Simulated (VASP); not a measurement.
**A VASP 6.6.1 single-point calculation on Na₂Se**

INCAR

```
NSW = 0
PREC = Accurate
EDIFF = 1E-7
SIGMA = 0.4
ISIF = 2
IBRION = -1
LASPH = .TRUE.
NBANDS = 17
NELM = 99
LCHARG = .FALSE.
LREAL = .FALSE.
ENCUT = 520
LWAVE = .FALSE.
GGA = PE
ISMEAR = 2
```

KPOINTS

```
KPOINTS created by Atomic Simulation Environment
0
Gamma
6 6 6
0 0 0
```

POSCAR

```
Se Na
 1.0000000000000000
     0.0000000000000000    3.1936547969000002    3.1936547969000002
     3.1936547969000002    0.0000000000000000    3.1936547969000002
     3.1936547969000002    3.1936547969000002    0.0000000000000000
 Se  Na
   1   2
Cartesian
  0.0000000000000000  0.0000000000000000  0.0000000000000000
  1.5968273984499999  1.5968273984499999  1.5968273984499999
  4.7904821953499992  4.7904821953499992  4.7904821953499992
```

The recommended PBE PAW datasets give the neutral cell 20 valence electrons.

Command

```
mpirun -np 1 vasp_std
```

Task: Predict the outcome of this run.

Result: It converged. Results: gap between bands v and c on the k mesh 2.65 eV; least direct gap on the k mesh 2.65 eV; pressure 7.9 GPa. Band v is the last that the valence electrons fill when counted band by band, and c is the next.

OSZICAR

```
N       E                     dE             d eps       ncg     rms          rms(c)
DAV:   1     0.147327073040E+03    0.14733E+03   -0.10714E+04   544   0.128E+03
DAV:   2    -0.109611951752E-01   -0.14734E+03   -0.14281E+03   600   0.319E+02
DAV:   3    -0.943700294308E+01   -0.94260E+01   -0.93818E+01   636   0.828E+01
DAV:   4    -0.959020116374E+01   -0.15320E+00   -0.15291E+00   679   0.114E+01
DAV:   5    -0.959231566257E+01   -0.21145E-02   -0.21144E-02   718   0.138E+00    0.306E+00
DAV:   6    -0.907380662103E+01    0.51851E+00   -0.78213E-01   708   0.428E+00    0.188E+00
DAV:   7    -0.900852302359E+01    0.65284E-01   -0.29276E-01   655   0.239E+00    0.980E-01
DAV:   8    -0.901631146425E+01   -0.77884E-02   -0.13305E-02   575   0.105E+00    0.173E-01
DAV:   9    -0.901687941135E+01   -0.56795E-03   -0.20459E-03   653   0.452E-01    0.939E-02
DAV:  10    -0.901711920878E+01   -0.23980E-03   -0.30882E-04   595   0.109E-01    0.266E-02
DAV:  11    -0.901714400938E+01   -0.24801E-04   -0.56174E-05   612   0.865E-02    0.133E-02
DAV:  12    -0.901714650656E+01   -0.24972E-05   -0.19769E-05   611   0.194E-02    0.141E-02
DAV:  13    -0.901714657034E+01   -0.63778E-07   -0.14887E-06   689   0.666E-03    0.973E-04
DAV:  14    -0.901714649464E+01    0.75707E-07   -0.10865E-07   591   0.181E-03
   1 F= -.90171465E+01 E0= -.90233433E+01  d E =0.247871E-01
```

One setting is odd (smearing far too wide), but here it hardly changes the result.

On sound settings PBE gives a gap of 2.65 eV on its mesh and a pressure of 7.9 GPa for the intended cell. This run's energy (σ→0) differs from it by 1 meV an atom.

Cost: the VASP run behind this (3 atoms in its input) needed 8.7 s (wall time) on one MPI rank of Intel Xeon 6975P-C. The host was shared with other jobs, which can slow a run.
